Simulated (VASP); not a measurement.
MgF2 (fluorite): a PBEsol relaxation of cell and atoms in VASP

INCAR

```
LREAL = .FALSE.
GGA = PS
EDIFFG = -5E-3
IBRION = 2
ISMEAR = -1
LASPH = .TRUE.
LWAVE = .FALSE.
ENCUT = 600
PREC = Accurate
ISIF = 3
NELM = 120
LCHARG = .FALSE.
NBANDS = 15
NSW = 40
SIGMA = 0.02
EDIFF = 1E-7
```

KPOINTS

```
KPOINTS created by Atomic Simulation Environment
0
Gamma
8 8 8
0 0 0
```

POSCAR

```
Mg F
 1.0000000000000000
    -0.0000000000000000    2.4992912633663296    2.4992912633663296
     2.4992912633663296   -0.0000000000000000    2.4992912633663296
     2.4992912633663296    2.4992912633663296   -0.0000000000000000
 Mg  F
   1   2
Cartesian
 -0.0000000000000000  0.0000000000000000 -0.0000000000000000
  1.2496456316831648  1.2496456316831648  1.2496456316831648
  3.7489368950494950  3.7489368950494950  3.7489368950494950
```

VASP ran with the recommended PBE PAW datasets (16 valence electrons in the cell).

Command

```
mpirun -np 1 vasp_std
```

OSZICAR

```
N       E                     dE             d eps       ncg     rms          rms(c)
DAV:   1     0.692568828270E+02    0.69257E+02   -0.98257E+03   958   0.113E+03
DAV:   2    -0.143482493187E+02   -0.83605E+02   -0.78465E+02  1115   0.240E+02
DAV:   3    -0.170249800430E+02   -0.26767E+01   -0.26732E+01  1038   0.401E+01
DAV:   4    -0.170343177841E+02   -0.93377E-02   -0.93376E-02  1080   0.274E+00
DAV:   5    -0.170343570282E+02   -0.39244E-04   -0.39244E-04  1073   0.171E-01    0.632E+00
DAV:   6    -0.159133551438E+02    0.11210E+01   -0.24916E+00  1031   0.151E+01    0.201E+00
DAV:   7    -0.158948185344E+02    0.18537E-01   -0.39222E-02   940   0.164E+00    0.128E+00
DAV:   8    -0.158929628491E+02    0.18557E-02   -0.22759E-02   933   0.183E+00    0.184E-01
DAV:   9    -0.158930036078E+02   -0.40759E-04   -0.16388E-03  1101   0.384E-01    0.698E-02
DAV:  10    -0.158931707789E+02   -0.16717E-03   -0.21089E-04  1003   0.144E-01    0.117E-02
DAV:  11    -0.158931729320E+02   -0.21532E-05   -0.82930E-06  1017   0.254E-02    0.290E-03
DAV:  12    -0.158931731776E+02   -0.24557E-06   -0.69557E-07  1003   0.667E-03    0.736E-04
DAV:  13    -0.158931731478E+02    0.29838E-07   -0.15564E-07   889   0.389E-03
   1 F= -.15893173E+02 E0= -.15893173E+02  d E =-.158932E+02
       N       E                     dE             d eps       ncg     rms          rms(c)
DAV:   1    -0.158932778925E+02   -0.10471E-03   -0.14282E-03   919   0.386E-01    0.820E-02
DAV:   2    -0.158931776772E+02    0.10022E-03   -0.26664E-04   961   0.159E-01    0.109E-02
DAV:   3    -0.158931766923E+02    0.98490E-06   -0.45914E-06   898   0.187E-02    0.505E-03
DAV:   4    -0.158931760175E+02    0.67483E-06   -0.46171E-07  1080   0.751E-03    0.106E-03
DAV:   5    -0.158931759560E+02    0.61469E-07   -0.27132E-08   470   0.140E-03
   2 F= -.15893176E+02 E0= -.15893176E+02  d E =-.280825E-05
```

From OUTCAR

```
k-points           NKPTS =     29   k-points in BZ     NKDIM =     29   number of bands    NBANDS=     15

   NELECT =      16.0000    total number of electrons

   dimension x,y,z NGX =    28 NGY =   28 NGZ =   28
   dimension x,y,z NGXF=    56 NGYF=   56 NGZF=   56

  energy-cutoff  :      600.00
  volume of cell :       29.81
      direct lattice vectors                 reciprocal lattice vectors
     0.000000000  2.461074033  2.461074033    -0.203163332  0.203163332  0.203163332
     2.461074033  0.000000000  2.461074033     0.203163332 -0.203163332  0.203163332
     2.461074033  2.461074033 -0.000000000     0.203163332  0.203163332 -0.203163332

 k-points in reciprocal lattice and weights: KPOINTS created by Atomic Simulation Env
   0.00000000  0.00000000  0.00000000       0.002
   0.12500000  0.00000000  0.00000000       0.016
   0.25000000  0.00000000  0.00000000       0.016
   0.37500000  0.00000000  0.00000000       0.016
   0.50000000  0.00000000  0.00000000       0.008
   0.12500000  0.12500000  0.00000000       0.012
   0.25000000  0.12500000  0.00000000       0.047
   0.37500000  0.12500000  0.00000000       0.047
   ...

 E-fermi :   0.5481

 k-point     1 :       0.0000    0.0000    0.0000
  band No.  band energies     occupation
      1     -21.2573      2.00000
      2     -19.2405      2.00000
      3      -2.6479      2.00000
      4      -2.6479      2.00000
      5      -2.6479      2.00000
      6      -0.5577      2.00000
      7      -0.5577      2.00000
      8      -0.5577      2.00000
      9       6.4106      0.00000
     10      14.9313      0.00000
     11      14.9313      0.00000
     12      14.9313      0.00000
     13      18.4450      0.00000
     14      18.4450      0.00000
     15      21.6241      0.00000

 k-point     2 :       0.1250    0.0000    0.0000
  band No.  band energies     occupation
      1     -21.1737      2.00000
      2     -19.3134      2.00000
      3      -2.6484      2.00000
      4      -2.5973      2.00000
      5      -2.5973      2.00000
      6      -0.8670      2.00000
      7      -0.6756      2.00000
      8      -0.6756      2.00000
      9       6.9673      0.00000
     10      14.4353      0.00000
     11      15.1971      0.00000
     12      15.1971      0.00000
     13      18.4946      0.00000
     14      18.4946      0.00000
     15      22.4627      0.00000

 k-point     3 :       0.2500    0.0000    0.0000
  band No.  band energies     occupation
      1     -20.9392      2.00000
      2     -19.5206      2.00000
      3      -2.6482      2.00000
      4      -2.4432      2.00000
      5      -2.4432      2.00000
      6      -1.5114      2.00000
      7      -0.9891      2.00000
      8      -0.9891      2.00000
      9       8.3168      0.00000
     10      13.5472      0.00000
     11      15.9350      0.00000
     12      15.9350      0.00000
     13      18.5585      0.00000
     14      18.5585      0.00000
     15      22.8112      0.00000

 k-point     4 :       0.3750    0.0000    0.0000
  band No.  band energies     occupation
      1     -20.5981      2.00000
      2     -19.8326      2.00000
      3      -2.6216      2.00000
      4      -2.1830      2.00000
      5      -2.1830      2.00000
      6      -2.0948      2.00000
      7      -1.4041      2.00000
      8      -1.4041      2.00000
      9       9.9374      0.00000
     10      12.6511      0.00000
     11      16.9389      0.00000
     12      16.9389      0.00000
     13      18.4377      0.00000
     14      18.4377      0.00000
     15      22.2455      0.00000

 k-point     5 :       0.5000    0.0000    0.0000
  band No.  band energies     occupation
      1     -20.2270      2.00000
      2     -20.1911      2.00000
      3      -2.5325      2.00000
      4      -2.3976      2.00000
      5      -1.8501      2.00000
      6      -1.8501      2.00000
      7      -1.7996      2.00000
      8      -1.7996      2.00000
      9      11.2085      0.00000
     10      11.7389      0.00000
     11      17.7132      0.00000
     12      17.7132      0.00000
     13      18.0634      0.00000
     14      18.0634      0.00000
     15      22.1726      0.00000

 k-point     6 :       0.1250    0.1250    0.0000
  band No.  band energies     occupation
      1     -21.1482      2.00000
      2     -19.3330      2.00000
      3      -2.7646      2.00000
      4      -2.7646      2.00000
      5      -2.2793      2.00000
      6      -1.3273      2.00000
      7      -0.5118      2.00000
      8      -0.5118      2.00000
      9       7.1158      0.00000
     10      14.1309      0.00000
     11      15.3628      0.00000
     12      15.3628      0.00000
     13      18.1551      0.00000
     14      18.8278      0.00000
     15      22.8633      0.00000

 k-point     7 :       0.2500    0.1250    0.0000
  band No.  band energies     occupation
      1     -20.9714      2.00000
      2     -19.4821      2.00000
      3      -2.8565      2.00000
      4      -2.8055      2.00000
      5      -2.0386      2.00000
      6      -1.9085      2.00000
      7      -0.6587      2.00000
      8      -0.5838      2.00000
      9       8.1359      0.00000
     10      13.4416      0.00000
     11      15.8534      0.00000
     12      15.9659      0.00000
     13      17.8321      0.00000
     14      19.1753      0.00000
     15      23.1491      0.00000

 k-point     8 :       0.3750    0.1250    0.0000
  band No.  band energies     occupation
      1     -20.6789      2.00000
      2     -19.7397      2.00000
      3      -2.9085      2.00000
      4      -2.6966      2.00000
      5      -2.6579      2.00000
      6      -1.5192      2.00000
      7      -1.0461      2.00000
      8      -0.8451      2.00000
      9       9.6267      0.00000
     10      12.8218      0.00000
     11      16.4596      0.00000
     12      16.7979      0.00000
     13      17.4651      0.00000
     14      19.2349      0.00000
     15      22.7343      0.00000

 k-point     9 :       0.5000    0.1250    0.0000
  band No.  band energies     occupation
      1     -20.3253      2.00000
      2     -20.0719      2.00000
      3      -3.0545      2.00000
      4      -2.8470      2.00000
      5      -2.4306      2.00000
      6      -1.4883      2.00000
      7      -1.2134      2.00000
      8      -1.1287      2.00000
      9      11.1012      0.00000
     10      12.0625      0.00000
     11      16.9816      0.00000
     12      17.1368      0.00000
     13      17.5470      0.00000
     14      18.7375      0.00000
     15      23.0968      0.00000

 k-point    10 :      -0.3750    0.1250    0.0000
  band No.  band energies     occupation
      1     -20.4378      2.00000
      2     -19.9660      2.00000
      3      -3.1756      2.00000
      4      -2.6045      2.00000
      5      -2.0261      2.00000
      6      -1.8822      2.00000
      7      -1.6137      2.00000
      8      -0.7723      2.00000
      9      10.6361      0.00000
     10      12.4323      0.00000
     11      16.5521      0.00000
     12      17.5651      0.00000
     13      17.8833      0.00000
     14      18.1105      0.00000
     15      23.0388      0.00000

 k-point    11 :      -0.2500    0.1250    0.0000
  band No.  band energies     occupation
      1     -20.7803      2.00000
      2     -19.6537      2.00000
      3      -3.0981      2.00000
      4      -2.2025      2.00000
      5      -2.1064      2.00000
      6      -1.9979      2.00000
      7      -1.5344      2.00000
      8      -0.5164      2.00000
      9       9.1190      0.00000
     10      13.1809      0.00000
     11      16.1543      0.00000
     12      16.4286      0.00000
     13      18.2390      0.00000
     14      18.5084      0.00000
     15      23.1941      0.00000

 k-point    12 :      -0.1250    0.1250    0.0000
  band No.  band energies     occupation
      1     -21.0423      2.00000
      2     -19.4261      2.00000
      3      -2.8962      2.00000
      4      -2.4443      2.00000
      5      -2.3332      2.00000
      6      -1.4383      2.00000
      7      -1.0475      2.00000
      8      -0.4653      2.00000
      9       7.7473      0.00000
     10      13.8523      0.00000
     11      15.5611      0.00000
     12      15.6562      0.00000
     13      18.3193      0.00000
     14      18.6977      0.00000
     15      23.3660      0.00000

 k-point    13 :       0.2500    0.2500    0.0000
  band No.  band energies     occupation
      1     -20.8723      2.00000
      2     -19.5471      2.00000
      3      -3.0318      2.00000
      4      -3.0318      2.00000
      5      -2.8546      2.00000
      6      -1.3438      2.00000
      7      -0.3996      2.00000
      8      -0.3996      2.00000
      9       8.6790      0.00000
     10      12.7739      0.00000
     11      16.3984      0.00000
     12      16.3984      0.00000
     13      16.9951      0.00000
     14      19.9754      0.00000
     15      22.1467      0.00000

 ...

  Total       -0.0045920     -0.0045920     -0.0045920      0.0000000      0.0000000      0.0000000
  in kB       -0.2467805     -0.2467805     -0.2467805      0.0000000      0.0000000      0.0000000
  external PRESSURE =      -0.2467805 kB  Pullay stress =       0.0000000 kB

 POSITION                                       TOTAL-FORCE (eV/Angst)
 -----------------------------------------------------------------------------------
      2.46107      4.92215      2.46107        -0.000000     -0.000000     -0.000000
      1.23054      1.23054      1.23054        -0.000000     -0.000000      0.000000
      3.69161      3.69161      3.69161         0.000000      0.000000     -0.000000
 -----------------------------------------------------------------------------------
    total drift:                                0.000000     -0.000000      0.000000

  FREE ENERGIE OF THE ION-ELECTRON SYSTEM (eV)
  ---------------------------------------------------
  free  energy   TOTEN  =       -15.8931759560 eV

  energy  without entropy=      -15.8931759560  energy(sigma->0) =      -15.89317596
```

```csv
ionic step,ΔE (meV/atom),volume (Å³),largest force (eV/Å),pressure (GPa),electronic steps
1,0.0,29.79,0.000,0.09,13
2,0.0,29.81,0.000,-0.02,5
```

CONTCAR

```
Mg F
   1.00000000000000
     0.0000000000000000    2.4610740329926690    2.4610740329926690
     2.4610740329926690    0.0000000000000000    2.4610740329926690
     2.4610740329926690    2.4610740329926690   -0.0000000000000000
  Mg              F
     1     2
Direct
     1.0000000000000000    0.0000000000000000    1.0000000000000000
     0.2500000000000000    0.2500000000000000    0.2500000000000000
     0.7500000000000000    0.7500000000000000    0.7500000000000000

  0.00000000E+00  0.00000000E+00  0.00000000E+00
  0.00000000E+00  0.00000000E+00  0.00000000E+00
  0.00000000E+00  0.00000000E+00  0.00000000E+00
```

* relaxed cell vector lengths: 3.480, 3.480, 3.480 Å
* relaxed cell volume: 29.81 Å³

The run was restarted once from its relaxed cell; OSZICAR and OUTCAR are the second run's.

The run (the restart alone) took about 24 s on one core of a shared host (Intel Xeon Platinum 8488C) and held 0.17 GiB at most.
